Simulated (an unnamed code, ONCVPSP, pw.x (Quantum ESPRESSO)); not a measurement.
# Pt: does the ONCV potential hold in the solid?

Pt, optimised norm-conserving Vanderbilt (ONCV), made with ONCVPSP 4.0.1 (PBEsol, scalar-relativistic). Core [Kr] 4d10 4f14, reference 5s2 5p6 5d9 6s1. Waves: 5s+6s: rc 1.75 bohr, ncon 5, nbas 8, qcut 6.6 1/bohr, 2 projectors; 5p: rc 1.40 bohr, ncon 4, nbas 7, qcut 11.6 1/bohr, 1 projector; 5d: rc 2.30 bohr, ncon 3, nbas 7, qcut 7 1/bohr, 2 projectors, debl 1.6 Ha; f scattering state at 0.05 Ha: rc 2.35 bohr, ncon 4, nbas 8, qcut 4.7 1/bohr, 2 projectors, debl 1.8 Ha. Local part: polynomial inside 1.05 bohr (lpopt 5, dvloc0 2 Ha). Core correction: Teter function, fcfact 4.25, rcfact 1.75.

Atomic tests: cutoffs needed: 41 Ha and 49 Ha (the cutoffs (Ha) at which the residual kinetic energy of the hardest occupied pseudo-wave falls to 1 and 0.1 mHa per electron); ghost test: no bound ghost flagged; GHOST(+) flagged for s at 118.1 eV, f at 262.9 eV; largest excitation error: -15 meV (all-electron minus pseudo) for 5s2 5p6 5d7 6s0, out of 4 test configurations.

Crystal test: bcc Pt in pw.x 7.5, no spin, 15³ k-points, Fermi–Dirac smearing 0.01 Ry, cutoffs 115/460 Ry. The reference is all-electron LAPW (unnamed code) with the same functional, mesh and smearing; V0 and B0 come from Birch–Murnaghan fits to the pressures at five volumes. Errors are pseudo minus all-electron; Δ is the rms difference of the E(V) curves that follow from these fits, minima aligned, over ±6 % about the mean V0. Mesh and smearing are coarse, so the numbers serve the comparison and aren't converged zero-temperature values; the lattice is a test structure that the element need not adopt.

All-electron: a0 = 3.122 Å (V0 = 15.22 Å³/atom), B0 = 273.8 GPa.

**Question.** How far does the potential miss the all-electron equation of state?

**Answer.** mean pressure error (GPa): -2.82; a0 (Å): 3.111; a0 error (%): -0.35; B0 error (%): +3.0; Δ (meV/atom): 9.5.

```
V (Å³/atom)  P all-electron (GPa)  P pseudo (GPa)
     14.538                 14.14           10.93
     14.920                  5.68            2.69
     15.303                 -1.52           -4.33
     15.686                 -7.65          -10.29
     16.068                -12.86          -15.34
```

**Question.** At the middle volume, how do free energy and pressure move when the wave cutoff is lowered (ecutrho kept at four times it)?

**Answer.**

```csv
cutoff (Ry),shift of F (meV/atom),shift of P (GPa)
52,+3383.5,-96.83
69,+672.1,-35.23
92,+36.8,-3.20
```

The run at the middle volume (120 k-points, 8 iterations) took about 38 s on one core of a shared host (Intel(R) Xeon(R) Platinum 8488C, 192 threads, 744 GiB, load 65).
